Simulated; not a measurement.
# BaO: a short molecular-dynamics run

Aim: set BaO (a slab, 4 atoms, not relaxed) in motion for 30 steps of 1 fs under a Langevin thermostat at 300 K, and see how temperature, energy and positions respond.

Method: DFT PBE, plane waves, PAW, scalar-relativistic, no spin polarisation.

## (1) The system as given

The cell holds 4 atoms (Ba2O2): a = 3.902 Å, b = 5.312 Å, c = 18.602 Å, α = 90.00°, β = 90.00°, γ = 92.09°.

Coordinates:

```xyz
4
Lattice="3.9017 0.0000 0.0000 -0.1937 5.3088 0.0000 0.0000 0.0000 18.6018" Properties=species:S:1:pos:R:3 pbc="T T T"
Ba    0.6398    1.2128    8.3381
Ba    2.6825    4.1753   10.2637
O     1.0101    4.1801    8.4702
O     2.8999    1.5198   10.2476
```

## (2) The run

Input file input.yaml:

```yaml
crystal:
  lattice:
    - [3.901686, 0.0, 0.0]
    - [-0.193711, 5.30881, 0.0]
    - [0.0, 0.0, 18.60175057]
  atoms:
    - { symbol: Ba, position: [0.175328, 0.228447, 0.44824037] }
    - { symbol: Ba, position: [0.726579, 0.786494, 0.55175963] }
    - { symbol: O, position: [0.29798, 0.787397, 0.45534499] }
    - { symbol: O, position: [0.757445, 0.286281, 0.55089632] }
kpoints:
  mp_grid: { grid: [4, 3, 1] }
magnetization:
  spin_polarized: false
scf:
  occupations: { method: cold, width: 0.15 }
hamiltonian:
  pseudopotentials: { kind: paw }
  xc: pbe
basis:
  ecutwfc: 420
md:
  timestep: 1.0
  n_steps: 30
  ensemble: nvt_langevin
  temperature: 300.0
  initial_velocities: maxwell_boltzmann
  seed: 109166
```

Run with:

```sh
> dft run input.yaml --threads 2 --pin off --max-ram 2560MiB --backend cpu --events-out ev --progress --plain --runs-dir out
```

What does the calculation give? Wanted: temperature, first and last step; temperature, second half; potential energy, second half; mean square displacement, second half.

The runs gave:

| quantity | value |
| --- | --- |
| length | 30 steps of 1 fs |
| temperature, first and last step | 225 and 1029 K |
| temperature, second half | mean 815 K, from 492 to 1030 K |
| potential energy, second half | -77 meV/atom from the start |
| mean square displacement, second half | O 0.032, Ba 0.002 Å² |

What this shows: Against a set 300 K the second half averages 815 K, going from 492 to 1029 K over that half; the potential energy of that half lies 77 meV/atom under the start, so the atoms have moved to lower-lying arrangements, and the energy set free heats the cell. No atom gets farther than 0.29 Å from its start, with the drift of the whole removed, against a typical distance of 2.4 Å between sites at the start. A run of 30 fs with 4 atoms shows the motion but fixes no equilibrium value.

Time and hardware: the run behind this (4 atoms in its input) needed 61 s on 2 threads of Arm Neoverse V1. The host was shared, so the time is rough. The program was a development build.
